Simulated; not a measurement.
Method: DFT PBE, scalar-relativistic, plane waves, PAW. All cells share a 420 eV cutoff and Γ-centred k meshes spaced at most about 0.3 Å⁻¹ (about 0.25 or finer for metals, 2π included). No spin polarisation.

Each guess is relaxed in cell and atoms at zero pressure, on a coarse mesh first where it starts far from rest and then on a converged one. The steps can't lower the symmetry of the start, but it can rise. Energies are static (0 K, no zero-point motion).

Two unrelaxed guesses for Be₂B₃:

Guess 1.

```cif
data_structure
_symmetry_space_group_name_H-M 'P-6m2'
_symmetry_Int_Tables_number 187
_cell_length_a 3.2184
_cell_length_b 3.2184
_cell_length_c 3.9521
_cell_angle_alpha 90.000
_cell_angle_beta 90.000
_cell_angle_gamma 120.000
_cell_volume 35.45
loop_
_atom_site_label
_atom_site_type_symbol
_atom_site_symmetry_multiplicity
_atom_site_Wyckoff_symbol
_atom_site_fract_x
_atom_site_fract_y
_atom_site_fract_z
_atom_site_occupancy
Be1 Be 1 f 0.66667 0.33333 0.50000 1
Be2 Be 1 c 0.33333 0.66667 0.00000 1
B1 B 2 g 0.00000 0.00000 0.74540 1
B2 B 1 e 0.66667 0.33333 0.00000 1
```

Guess 2.

```cif
data_structure
_symmetry_space_group_name_H-M 'P6/mmm'
_symmetry_Int_Tables_number 191
_cell_length_a 3.2903
_cell_length_b 3.2903
_cell_length_c 3.3768
_cell_angle_alpha 90.000
_cell_angle_beta 90.000
_cell_angle_gamma 120.000
_cell_volume 31.66
loop_
_atom_site_label
_atom_site_type_symbol
_atom_site_symmetry_multiplicity
_atom_site_Wyckoff_symbol
_atom_site_fract_x
_atom_site_fract_y
_atom_site_fract_z
_atom_site_occupancy
Be1 Be 2 e 0.00000 0.00000 0.26211 1
B1 B 3 g 0.50000 0.00000 0.50000 1
```

Question: Do they relax into the same structure? If not, which is lower?

Answer: No. Guess 2 ends lower, by 0.31 eV/atom. Guess 1: P-6m2 at 7.1 Å³/atom → P-6m2 at 7.6 Å³/atom; Guess 2: P6/mmm at 6.3 Å³/atom → P6/mmm at 9.2 Å³/atom. Counting B atoms around Be (those within 1.25 times the shortest such distance or 1.15 times the sum of covalent radii; a slash parts the counts of unlike sites), the end of guess 1 has Be 2/9 and the end of guess 2 has Be 6. The end of guess 1 holds B–B chains (shortest 1.74 Å); the end of guess 2 holds B–B nets (shortest 1.70 Å). End of guess 1. Conventional cell: a = 3.545 Å, c = 3.499 Å. Be on its first site is surrounded by 2 B at 1.75 Å, 6 B at 2.22 Å and 6 Be at 2.69 Å; Be on its second site is surrounded by 3 B at 2.05 Å, 6 B at 2.23 Å and 6 Be at 2.69 Å; B on a site of symmetry 3m is surrounded by 2 B at 1.74–1.76 Å, 6 Be at 2.22–2.23 Å and 3 B at 2.23 Å; 1 more site not described. End of guess 2. Conventional cell: a = 3.408 Å, c = 4.572 Å. Be is surrounded by 6 B at 2.10 Å, 1 Be at 2.12 Å and 1 Be at 2.46 Å; B has 4 B at 1.70 Å and 4 Be at 2.10 Å.

Ends held by symmetry can be saddle points. Neither end is the lowest form computed: that has space group C2/m (No. 12) and lies 0.44 eV/atom below the better end. Even the lowest of the cells shown lies +0.47 eV/atom against the elements. Some candidate types were left out of the draw beforehand, so a known form may be missing.
